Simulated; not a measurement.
## The polar optical mode of RbCl at -0.6 GPa, worked through

Theory: DFT LDA, scalar-relativistic, plane waves, PAW. Cutoff 420 eV, 6×6×6 k-points (Γ-centred), fixed occupations. No spin polarisation. Phonons by linear response, acoustic sum rule imposed.

The cell is fixed (symmetry leaves no force on the atoms) and stands under -0.6 GPa:
```cif
data_structure
_symmetry_space_group_name_H-M 'Pm-3m'
_symmetry_Int_Tables_number 221
_cell_length_a 3.8131
_cell_length_b 3.8131
_cell_length_c 3.8131
_cell_angle_alpha 90.000
_cell_angle_beta 90.000
_cell_angle_gamma 90.000
_cell_volume 55.44
loop_
_atom_site_label
_atom_site_type_symbol
_atom_site_symmetry_multiplicity
_atom_site_Wyckoff_symbol
_atom_site_fract_x
_atom_site_fract_y
_atom_site_fract_z
_atom_site_occupancy
Rb1 Rb 1 a 0.00000 0.00000 0.00000 1
Cl1 Cl 1 b 0.50000 0.50000 0.50000 1
```

The cell is the ideal cubic caesium chloride prototype; this isn't the usual structure of the compound.

Linear response gives ν_TO = 112.4 cm⁻¹, Born charges ±1.233 e (positive on Rb) and ε∞ = 2.868. The primitive cell holds 55.441 Å³, and the masses are 85.468 and 35.450 amu.

Question: Find ν_LO and the static dielectric constant.

Answer: The long-wave field adds a restoring force: ω_LO² − ω_TO² = Z*²e²/(ε_vac ε∞ μV). In these units ν_LO² − ν_TO² = 4.92064×10⁷ Z*²/(μ V ε∞) cm⁻², with μ = m₁m₂/(m₁ + m₂) = 25.057 amu: 18780 cm⁻². So ν_LO = √(112.4² + 18780) = 177.2 cm⁻¹, and the run gives 177.2. Lyddane–Sachs–Teller then gives ε0 = ε∞ (ν_LO/ν_TO)² = 7.13, against 7.13 in the run (it forms both from the same three quantities, so the match checks the arithmetic only). Between ν_TO and ν_LO the dielectric function is negative and an undamped crystal reflects fully: a reststrahlen band from 56.4 to 89.0 μm.

Question: What do the Clausius–Mossotti polarisability and the Szigeti charge come to?

Answer: With the Lorentz local field, α = (3V/4π)(ε∞ − 1)/(ε∞ + 2) = 5.08 Å³ for the pair, and e_S = 3Z*/(ε∞ + 2) = 0.76 e. The Born charge includes the electrons' response to the dipole's own local field, and e_S takes that enhancement out. The Lorentz field assumes point-like polarisable ions, a fair picture at this small ε∞.

Question: How strongly does a slow electron couple to the LO mode?

Answer: For one isotropic parabolic band, Fröhlich's constant is α_F = (1/ε∞ − 1/ε0) √(m* Ry/ħω_LO), with Ry = 13.606 eV, ħω_LO = 22.0 meV and m* in free-electron masses: α_F = 0.2084 × 24.88 × √m* = 5.19 √m*. The band mass isn't part of this run; for m* = 0.1, 0.3 and 1 it gives 1.64, 2.84, 5.19. In weak coupling the polaron lies α_F ħω_LO below the band edge (62 meV at m* = 0.3) with a mass m*(1 + α_F/6); past α_F of about 5 or 6 that expansion fails. A semilocal functional's ε∞ tends to be too large, which taken alone lowers α_F.

Cost: 1 run of about 0.48 core-minutes, on Arm Neoverse N1 (shared hosts).